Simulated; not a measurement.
# Zn2SeS: the cell at several levels of theory

How does the equilibrium cell of Zn2SeS as one 4-atom ordering (P-4m2) on the zincblende lattice depend on the functional? It is relaxed with PBE and r2SCAN. This is a trial cell built on a prototype, not taken from a measured structure, and it needn't be the compound's ground state.

The runs shown are made with an electronic-structure code. PAW datasets, plane waves, zero pressure. These are computed values for a spin-unpolarised cell that may be hypothetical; none is a measurement.

**1. Starting point**

This is the cell as the run starts from it, not yet at rest; its lengths are not the crystal's.

The symmetry is P-4m2 (No. 115, tetragonal); conventional cell a = 3.695 Å, c = 5.225 Å, 17.83 Å³ an atom. Near S stand 4 Zn at 2.26 Å; near Zn stand 2 S at 2.26 Å and 2 Se at 2.26 Å; near Se stand 4 Zn at 2.26 Å.

Structure file:

```
CELL_PARAMETERS angstrom
3.69489 0.00000 0.00000
0.00000 3.69489 0.00000
0.00000 0.00000 5.22537
ATOMIC_POSITIONS crystal
S 0.00000 0.00000 0.00000
Zn 0.00000 0.50000 0.75000
Se 0.50000 0.50000 0.50000
Zn 0.50000 0.00000 0.25000
```

**2. PBE: cell and atoms**

input.yaml reads:

```yaml
crystal:
  lattice:
    - [3.6948919777, 0.0, 0.0]
    - [0.0, 3.6948919777, 0.0]
    - [0.0, 0.0, 5.2253663463]
  atoms:
    - { symbol: S, position: [0.0, 0.0, 0.0] }
    - { symbol: Zn, position: [0.0, 0.5, 0.75] }
    - { symbol: Se, position: [0.5, 0.5, 0.5] }
    - { symbol: Zn, position: [0.5, 0.0, 0.25] }
kpoints:
  mp_grid: { grid: [6, 6, 4] }
hamiltonian:
  xc: pbe
scf:
  occupations: { method: fermi_dirac, width: 0.02 }
relax:
  f_tol: 0.005
  cell: {}
```

Started as:

```
> dft run input.yaml --threads 2 --pin off --max-ram 2211MiB --backend cpu --events-out ev --progress --plain --runs-dir out
```

After this run come: r2SCAN: cell and atoms.

Q: Predict the outcome of this session. Wanted: for each run, a; c; volume; space group; SCF geometries.

As calculated:

| level | a (Å) | c (Å) | volume (Å³/atom) | space group | SCF geometries |
| --- | --- | --- | --- | --- | --- |
| PBE | 3.951 | 5.584 | 21.794 | P-4m2 | 7 |
| r2SCAN | 3.909 | 5.523 | 21.098 | P-4m2 | 4 |

What this shows: From the start to the first minimum the volume moved by +22.2 %. r2SCAN gives the smallest cell and PBE the largest; they differ by 3.3 % in volume, a mean of 1.1 % in length.

Wall time of the runs with 4 atoms in the input: PBE relaxation, 23 s; r2SCAN relaxation, 34 s. They ran on 2 threads of Arm Neoverse V1. This isn't a like-for-like benchmark. The hosts were shared with other jobs. The program was a development build.
